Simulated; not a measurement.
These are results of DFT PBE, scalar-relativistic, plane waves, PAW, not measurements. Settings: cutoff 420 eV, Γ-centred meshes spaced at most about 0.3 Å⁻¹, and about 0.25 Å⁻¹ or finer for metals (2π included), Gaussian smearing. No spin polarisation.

All energies are static (0 K, no zero-point motion).

Two forms of Hf2ZrGe3 were relaxed alike.

A.

```yaml
crystal:
  lattice:
    - [5.68277, -5.06299, 0.00000]
    - [5.68277, 5.06299, 0.00000]
    - [0.00000, 0.00000, 3.88778]
  atoms:
    - { symbol: Zr, position: [0.14238, 0.85762, 0.25000] }
    - { symbol: Zr, position: [0.85762, 0.14238, 0.75000] }
    - { symbol: Hf, position: [0.52457, 0.80852, 0.75000] }
    - { symbol: Hf, position: [0.80852, 0.52457, 0.25000] }
    - { symbol: Hf, position: [0.47543, 0.19148, 0.25000] }
    - { symbol: Hf, position: [0.19148, 0.47543, 0.75000] }
    - { symbol: Ge, position: [0.74255, 0.92183, 0.25000] }
    - { symbol: Ge, position: [0.92183, 0.74255, 0.75000] }
    - { symbol: Ge, position: [0.58952, 0.41047, 0.75000] }
    - { symbol: Ge, position: [0.41047, 0.58952, 0.25000] }
    - { symbol: Ge, position: [0.25745, 0.07817, 0.75000] }
    - { symbol: Ge, position: [0.07817, 0.25745, 0.25000] }
```

B.

```yaml
crystal:
  lattice:
    - [1.89037, -5.05665, 0.00000]
    - [1.89037, 5.05665, 0.00000]
    - [0.00000, 0.00000, 11.69516]
  atoms:
    - { symbol: Zr, position: [0.85794, 0.14206, 0.25000] }
    - { symbol: Zr, position: [0.14206, 0.85794, 0.75000] }
    - { symbol: Hf, position: [0.85761, 0.14239, 0.91695] }
    - { symbol: Hf, position: [0.14239, 0.85761, 0.08305] }
    - { symbol: Hf, position: [0.14239, 0.85761, 0.41695] }
    - { symbol: Hf, position: [0.85761, 0.14239, 0.58305] }
    - { symbol: Ge, position: [0.41064, 0.58936, 0.41750] }
    - { symbol: Ge, position: [0.58936, 0.41064, 0.58250] }
    - { symbol: Ge, position: [0.58936, 0.41064, 0.91750] }
    - { symbol: Ge, position: [0.41064, 0.58936, 0.08250] }
    - { symbol: Ge, position: [0.41119, 0.58881, 0.75000] }
    - { symbol: Ge, position: [0.58881, 0.41119, 0.25000] }
```

Question: Which arrangement of the elements on these sites is preferred, and by what margin?

Answer: They are level within the accuracy (under 1 meV/atom apart). The two share one framework of sites and differ in which element sits where. A has space group Cmcm (No. 63), 18.6 Å³/atom and no gap on its mesh; B has space group Cmcm (No. 63), 18.6 Å³/atom and no gap. Counting Ge atoms around Hf and Zr (those within 1.25 times the shortest such distance or 1.15 times the sum of covalent radii; a plus sign parts nearer from farther groups), A has Hf 7, Zr 5+2 and B has Hf 7, Zr 7. Both come from invented guesses.

The k mesh leaves some 4 meV/atom of noise in the energy of each metallic cell. Spin–orbit coupling, which can matter for Hf, is left out.
